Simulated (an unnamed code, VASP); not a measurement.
# Cross-check of SiC between VASP and the unnamed code

One calculation is typed for both programs; each brings its own data sets and cutoff. How far apart do they land? The cell is generated by rule, not measured, and may not be a known phase. The cell comes out of the VASP series on this material, whose earlier steps may have relaxed, scaled or displaced it; both programs get it as it stands.

Method: plane waves, with VASP 6.6.1 beside it; single point at PBE and band structure at PBE, in the unnamed code.

## (1) Starting point

It takes space group Imm2 (No. 44, orthorhombic). Conventional cell: a = 3.080 Å, b = 3.159 Å, c = 4.467 Å, α = 90.00°, β = 90.00°, γ = 90.00°. Nearest to Si lie 4 C at 1.91 to 1.93 Å. Nearest to C lie 4 Si at 1.91 to 1.93 Å. Farther neighbours are not listed.

## (2) VASP: single point, PBE

With cell and atoms fixed, the geometry can't cause a difference; cores, projectors, grids and the points listed under the comparison can.

Lines of VASP's logs that name or quote its potential files are left out.

INCAR reads:

```
SYSTEM = SiC
PREC = Normal
ENCUT = 440
EDIFF = 1E-06
NELM = 120
ISMEAR = 0
SIGMA = 0.03
LREAL = .FALSE.
ALGO = Normal
GGA = PE
NBANDS = 14
LORBIT = 11
LWAVE = .FALSE.
LCHARG = .FALSE.
KPAR = 4
```

POSCAR reads:

```
SiC
1.0
    3.1586725952      0.0000000000      0.0000000000
    0.0000000000      4.4670376232      0.0000000000
    0.0000000000      0.0000000000      3.0801860909
Si C
2 2
Direct
    0.0000000000      0.0008991187      0.0000000000
    0.5000000000      0.5008991187      0.5000000000
    0.0000000000      0.7491008813      0.5000000000
    0.5000000000      0.2491008813      0.0000000000
```

KPOINTS reads:

```
Automatic mesh
0
Gamma
14 10 14
0 0 0
```

The projector-augmented-wave data sets are Si and C (PBE family, release 64).

Launch:

```bash
> mpirun -np 4 vasp_std
```

Numbers of over 12 decimals in the logs are rounded to 6 here.

The log of the run:

```text
[banner, memory and clock lines left out]
running    4 mpi-ranks, on    1 nodes
 distrk:  each k-point on    1 cores,    4 groups
 distr:  one band on    1 cores,    1 groups

 POSCAR found type information on POSCAR SiC
 POSCAR found :  2 types and       4 ions
 LDA part: xc-table for (Slater+PW92), standard interpolation
 POSCAR, INCAR and KPOINTS ok, starting setup
 FFT: planning ... GRIDC
 FFT: planning ... GRID_SOFT
 FFT: planning ... GRID
 WAVECAR not read
 entering main loop
       N       E                     dE             d eps       ncg     rms          rms(c)
DAV:   1     0.240526591376E+02    0.24053E+02   -0.64741E+03 10776   0.863E+02
DAV:   2    -0.308476496334E+02   -0.54900E+02   -0.50144E+02 15010   0.158E+02
DAV:   3    -0.334891443263E+02   -0.26415E+01   -0.26285E+01 14658   0.329E+01
DAV:   4    -0.335149342470E+02   -0.25790E-01   -0.25783E-01 12192   0.386E+00
DAV:   5    -0.335153062045E+02   -0.37196E-03   -0.37187E-03 14694   0.432E-01    0.118E+01
DAV:   6    -0.301380299233E+02    0.33773E+01   -0.84536E+00 13740   0.173E+01    0.525E+00
DAV:   7    -0.300889400387E+02    0.49090E-01   -0.92633E-01 13950   0.584E+00    0.239E+00
DAV:   8    -0.300738949361E+02    0.15045E-01   -0.47254E-02 12498   0.147E+00    0.539E-01
DAV:   9    -0.300726421583E+02    0.12528E-02   -0.72901E-03 14178   0.586E-01    0.131E-01
DAV:  10    -0.300729009966E+02   -0.25884E-03   -0.89076E-04 13590   0.192E-01    0.592E-02
DAV:  11    -0.300729210406E+02   -0.20044E-04   -0.11779E-04 13704   0.785E-02    0.143E-02
DAV:  12    -0.300729220577E+02   -0.10171E-05   -0.55790E-06 12792   0.170E-02    0.436E-03
DAV:  13    -0.300729224779E+02   -0.42019E-06   -0.31046E-07  8460   0.420E-03
   1 F= -.30072922E+02 E0= -.30072922E+02  d E =-.116445E-12
```

Parts of OUTCAR (step 2):

```text
ion  position               nearest neighbor table
   1  0.000  0.001  0.000-   3 1.91   3 1.91   4 1.93   4 1.93   2 3.14   2 3.14   2 3.14   2 3.14
                             2 3.14   2 3.14   2 3.14   2 3.14
   2  0.500  0.501  0.500-   4 1.91   4 1.91   3 1.93   3 1.93   1 3.14   1 3.14   1 3.14   1 3.14
                             1 3.14   1 3.14   1 3.14   1 3.14
   3  0.000  0.749  0.500-   1 1.91   1 1.91   2 1.93   2 1.93
   4  0.500  0.249  0.000-   2 1.91   2 1.91   1 1.93   1 1.93

  LATTYP: Found a simple orthorhombic cell.
 ALAT       =     3.0801860909
 B/A-ratio  =     1.0254810917
 C/A-ratio  =     1.4502492679

 Subroutine GETGRP returns: Found  4 space group operations
 (whereof  4 operations were pure point group operations)

The static configuration has the point symmetry C_2v.

 Found    384 irreducible k-points:

   k-points           NKPTS =    384   k-points in BZ     NKDIM =    384   number of bands    NBANDS=     14

   dimension x,y,z NGX =    16 NGY =   24 NGZ =   16
   dimension x,y,z NGXF=    32 NGYF=   48 NGZF=   32

   ENCUT  =  440.0 eV  32.34 Ry    5.69 a.u.   5.40  7.64  5.27*2*pi/ulx,y,z

   NELECT =      16.0000    total number of electrons

 k-points in reciprocal lattice and weights: Automatic mesh
   0.00000000  0.00000000  0.00000000       0.001
   0.07142857  0.00000000  0.00000000       0.001
   0.14285714  0.00000000  0.00000000       0.001
   0.21428571  0.00000000  0.00000000       0.001
   0.28571429  0.00000000  0.00000000       0.001
   0.35714286  0.00000000  0.00000000       0.001
   0.42857143  0.00000000  0.00000000       0.001
   0.50000000  0.00000000  0.00000000       0.001
   0.00000000  0.10000000  0.00000000       0.001
[...]
0.42857143  0.50000000  0.50000000       0.001
   0.50000000  0.50000000  0.50000000       0.001

 average (electrostatic) potential at core
       1 -81.0412       2 -81.0412       3 -45.4781       4 -45.4781

 E-fermi :   7.8363

 k-point     1 :       0.0000    0.0000    0.0000
  band No.  band energies     occupation
    ...
      4       4.3590      2.00000
      5       4.7750      2.00000
      6       7.4916      2.00000
      7       7.5058      2.00000
      8       7.7080      2.00000
      9       9.0121      0.00000
     10      11.9013      0.00000
     11      13.1236      0.00000
     12      14.2725      0.00000
     13      14.6743      0.00000
    ...

 k-point     2 :       0.0714    0.0000    0.0000
  band No.  band energies     occupation
    ...
      4       3.9874      2.00000
      5       4.8212      2.00000
      6       7.1533      2.00000
      7       7.3674      2.00000
      8       7.7000      2.00000
      9       9.3497      0.00000
     10      12.1540      0.00000
     11      13.3932      0.00000
     12      14.2619      0.00000
     13      14.7932      0.00000
    ...

 k-point     3 :       0.1429    0.0000    0.0000
  band No.  band energies     occupation
    ...
      4       3.1994      2.00000
      5       4.9579      2.00000
      6       6.3400      2.00000
      7       6.9665      2.00000
      8       7.6715      2.00000
      9      10.0090      0.00000
     10      12.9508      0.00000
     11      13.9139      0.00000
     12      14.2807      0.00000
     13      14.9501      0.00000
    ...

  Total       -3.1579277     -2.5160506     -0.0253731      0.0000000      0.0000000      0.0000000
  in kB     -116.4157092    -92.7531741     -0.9353703      0.0000000      0.0000000      0.0000000
  external PRESSURE =     -70.0347512 kB  Pullay stress =       0.0000000 kB

  energy-cutoff  :      440.00
  volume of cell :       43.46
      direct lattice vectors                 reciprocal lattice vectors
     3.158672595  0.000000000  0.000000000     0.316588684  0.000000000  0.000000000
     0.000000000  4.467037623  0.000000000     0.000000000  0.223862005  0.000000000
     0.000000000  0.000000000  3.080186091     0.000000000  0.000000000  0.324655709

 POSITION                                       TOTAL-FORCE (eV/Angst)
 -----------------------------------------------------------------------------------
      0.00000      0.00402      0.00000        -0.000000      0.008504     -0.000000
      1.57934      2.23754      1.54009        -0.000000      0.008504     -0.000000
      0.00000      3.34626      1.54009        -0.000000     -0.008504      0.000000
      1.57934      1.11274      0.00000         0.000000     -0.008504      0.000000
 -----------------------------------------------------------------------------------
    total drift:                                0.000000     -0.000527     -0.000000

  FREE ENERGIE OF THE ION-ELECTRON SYSTEM (eV)
  ---------------------------------------------------
  free  energy   TOTEN  =       -30.0729224779 eV

  energy  without entropy=      -30.0729224779  energy(sigma->0) =      -30.07292248

 total charge
# of ion       s       p       d       tot
------------------------------------------
    1        0.704   0.936   0.000   1.640
    2        0.704   0.936   0.000   1.640
    3        0.835   1.664   0.000   2.499
    4        0.835   1.664   0.000   2.499
--------------------------------------------------
tot          3.078   5.199   0.000   8.277

[... 3 further parts left out ...]
```

The run ends at a pressure of -7.00 GPa, with forces up to 0.0085 eV/Å.

## (3) the unnamed code: single point, PBE

The unnamed code runs on its default PAW (the set named soft_2) files.

The same cell, functional, mesh and smearing now go to the unnamed code, which takes its cutoff from its data sets.

input.yaml reads:

```yaml
crystal:
  lattice:
    - [3.1586725952, 0.0, 0.0]
    - [0.0, 4.4670376232, 0.0]
    - [0.0, 0.0, 3.0801860909]
  atoms:
    - { symbol: Si, position: [0.0, 0.0008991187, 0.0] }
    - { symbol: Si, position: [0.5, 0.5008991187, 0.5] }
    - { symbol: C, position: [0.0, 0.7491008813, 0.5] }
    - { symbol: C, position: [0.5, 0.2491008813, 0.0] }
hamiltonian:
  xc: pbe
  pseudopotentials: { kind: paw }
kpoints:
  mp_grid: { grid: [14, 10, 14] }
scf:
  occupations: { method: gaussian, width: 0.03 }
  n_extra_bands: 5
output:
  forces: true
  stress: true
  eigenvalues: true
```

Launch:

```bash
> dft run input.yaml --threads 8 --pin off --max-ram 18432MiB --backend cpu --events-out ev --progress --plain --runs-dir out
```

The log of the run:

```text
scf.n_extra_bands = 5 over 8 filled bands (N_el = 16.0): the run solves 13 bands
Engine: dft, aarch64-unknown-linux-gnu
Pseudopotentials: kind: paw
Pseudopotential: Si, paw, valence charge 4, recommended cutoff 420 eV (normal), Si.paw
Pseudopotential: C, paw, valence charge 4, recommended cutoff 420 eV (normal), C.paw
Functional definition: PBE
  parameter kappa = 0.804
  parameter beta = 0.066725
  exchange = pbe_x(kappa = kappa, mu = beta*pi^2/3)
  correlation = pbe_c(beta = beta)
Crystal: 4 atoms, lattice volume = 43.461 Å³
Basis set: ecut = 420 eV, 851 PW (Γ), exchange–correlation on 48×60×48 points (8 copies of the dense FFT grid, shifted against one another)
Bands: 13, of which v1, the nominal top of the filled ones, is band 8 counted from 1 (7 counted from 0)
Symmetry: 8 space group operations
Space group: Imm2 (ITA 44), of the structure as read, at distance tolerance 3.5e-5 Å
k-points: 384 of 1960 (time reversal used)
Non-local potential: Si, projectors of the file, l = 0: 2, l = 1: 2, l = 2: 2
Non-local potential: C, projectors of the file, l = 0: 2, l = 1: 2, l = 2: 1
PAW form: soft (Blöchl's): semilocal exchange-correlation on the pseudo side does not see the compensation charge
PAW one-centre angular grid: Si, 110 points (default); XC on 64 Gauss nodes
PAW one-centre angular grid: C, 110 points (default); XC on 64 Gauss nodes
Initial density: superposition of atomic densities (neutral atoms: chi_scale 0, normalization atom), corrected by the library's trained network
Initial wavefunctions: pseudopotential atomic-orbital guess
Functional: x = pbe(κ = 0.804, μ = 0.219515), c = pbe(β = 0.066725)
SCF iter   1: F=—  HF=-1774.265835 eV  |F-HF|=—  |Δ(HF+E_count)|=         —  Δρ=2.69e-3  dr2=3.56e-3  ethr=1.77e-3  ⟨swp⟩=5.8  Hψ=33114  notcnv=0
preconditioner: auto → none  [insulator: Δε(μ)=1.198 eV  Ē_g=12.166 eV  σ=0.030 eV  W_gap=1.00  n_scr=6 (ndim 8)  ℏωp=22.5 eV  f_vac=0.000  D(μ)=0.00/eV (n_scr^D=0)  ε∞_Penn≈4.4]
SCF iter   2: F=—  HF=-1774.265608 eV  |F-HF|=—  |Δ(HF+E_count)|=   2.27e-4  Δρ=9.95e-4  dr2=3.16e-4  ethr=2.22e-5  ⟨swp⟩=2.5  Hψ=11827  notcnv=0  defer=176
SCF iter   3: F=—  HF=-1774.265591 eV  |F-HF|=—  |Δ(HF+E_count)|=   1.73e-5  Δρ=3.77e-4  dr2=1.92e-5  ethr=1.98e-6  ⟨swp⟩=2.0  Hψ=7017  notcnv=0  defer=176
SCF iter   4: F=—  HF=-1774.265658 eV  |F-HF|=—  |Δ(HF+E_count)|=   6.65e-5  Δρ=4.33e-5  dr2=7.01e-7  ethr=1.20e-7  ⟨swp⟩=2.0  Hψ=7440  notcnv=0  defer=176
iter 5 did not close the SCF: its close was put off for the readings that it lacked (scf_convergence_deferred on its scf_iter line)
SCF iter   5: F=-1774.265658 eV  HF=-1774.265658 eV  |F-HF|=8.24e-9  |Δ(HF+E_count)|=   3.48e-7  Δρ=4.32e-6  dr2=4.10e-9  ethr=4.38e-9  ⟨swp⟩=2.0  Hψ=7515  notcnv=0  defer=176
SCF iter   6: F=-1774.265658 eV  HF=-1774.265658 eV  |F-HF|=1.96e-10  |Δ(HF+E_count)|=   9.68e-9  Δρ=5.65e-7  dr2=6.70e-11  ethr=2.56e-11  ⟨swp⟩=5.0  Hψ=22666  notcnv=0
SCF 1 converged in 6 iterations: F = -1774.265658 eV  dr2 = 6.70e-11
  greatest PAW one-centre occupation: 0.640 electrons in one spin orbital (limit 2), on the C atom at site 3 (counted from 0), in its partial waves of l = 0
SCF converged after 6 iterations
Free energy (F): -1774.265658 eV
Harris-Foulkes:  -1774.265658 eV  (|F-HF|=1.96e-10)
Internal energy: -1774.265658 eV  (E = F + TS)
E sigma→0 (E₀):  -1774.265658 eV
Fermi energy:    9.626415 eV
--- Per-component energies (eV) ---
  E_band       = 49.734218
  E_kinetic    = 266.249790
  E_local      = -214.813049  (includes V_loc(G=0)·N_el)
  E_nonlocal   = 102.542869
  E_hartree    = 65.098079
  E_xc         = -209.278900
  E_vxc        = -216.487443  (∫ρ·V_xc dr)
  E_paw        = -1223.727958  (= ΣΔE_a)
  E_vpaw       = -17.954113  (= ΣTr[D̂ρ^β])
  E_aug_tail   = 0.000024  (compensation charges beyond the density's cutoff)
  E_ewald      = -560.336513
  E_smearing   = -0.000000  (= −TS)
  E_closure    = 0.000000  (closes the sum)
  Σ components = -1774.265658   (vs F -1774.265658, Δ=0.00e0)
--- Forces (eV/Å), atoms counted from 1 ---
  atom   1  Si    -0.00000000     0.00853569    -0.00000000
  atom   2  Si    -0.00000000     0.00853569    -0.00000000
  atom   3  C     -0.00000000    -0.00853853     0.00000000
  atom   4  C      0.00000000    -0.00853853     0.00000000
  max |Σ_I F_I| component: 5.69e-6 eV/Å
--- Stress (GPa, compression-positive) ---
      -11.336965      -0.000000       0.000000
        0.000000      -8.968904       0.000000
        0.000000       0.000000       0.175453
  P = ⅓ Tr σ = -6.7101 GPa (-67.101 kbar)
--- Band table (eV; the first three rows and the last of 384) ---
  k-point 0: bands = [... 4 lower, 6.0808, 8.8005, 8.8132, 9.0131, 10.3213, 13.2107, 14.4166, 15.5824, ... 1 higher]
  k-point 1: bands = [... 4 lower, 5.7173, 8.6703, 8.6960, 8.7973, 10.5781, 13.5798, 14.5333, 15.6279, ... 1 higher]
  k-point 2: bands = [... 4 lower, 5.8675, 7.8428, 8.3352, 8.7788, 11.0624, 14.6179, 14.7734, 15.7603, ... 1 higher]
  k-point 383: bands = [... 4 lower, 4.1242, 4.1242, 4.3792, 4.3792, 13.9050, 13.9050, 17.6959, 17.6959, ... 1 higher]
```

The job ended after 4.9 s (8 threads of Arm Neoverse N1, shared host; peak memory 0.56 GiB).

The column dr2 measures how far the density is from self-consistency, as an energy; F and HF (Harris–Foulkes) agree once it is small.

The run ends at a pressure of -6.71 GPa, with forces up to 0.0085 eV/Å.

## (4) Comparison

Known differences besides the PAW data sets themselves: the cutoff is 420 eV in the unnamed code and 440 eV in VASP (PREC = Normal); VASP leaves aspherical gradient terms in its spheres out (LASPH is not set), the unnamed code keeps them. Total energies have different zeros and are not compared.

Compared:

```csv
quantity,unnamed code,VASP,difference
pressure (GPa),-6.71,-7.00,+0.29
gap on the k mesh (eV),1.227,1.223,+0.004
```

The unnamed code's pressure holds a Pulay correction of 0.28 GPa; VASP's holds none.

[end of part 1 of 2]

[Lines on the potential files, build, host, timing and source positions are cut from VASP's logs without a mark.]

[Logs are printed without paths, hosts, clocks, repeated set-up lines and the standing remarks that a program may print on its own settings, such as how far it seeks lower states.]

[Hosts, paths, dates, database ids (printed as entryN), source tags and the programs' standing remarks are cut or masked in the printed files.]
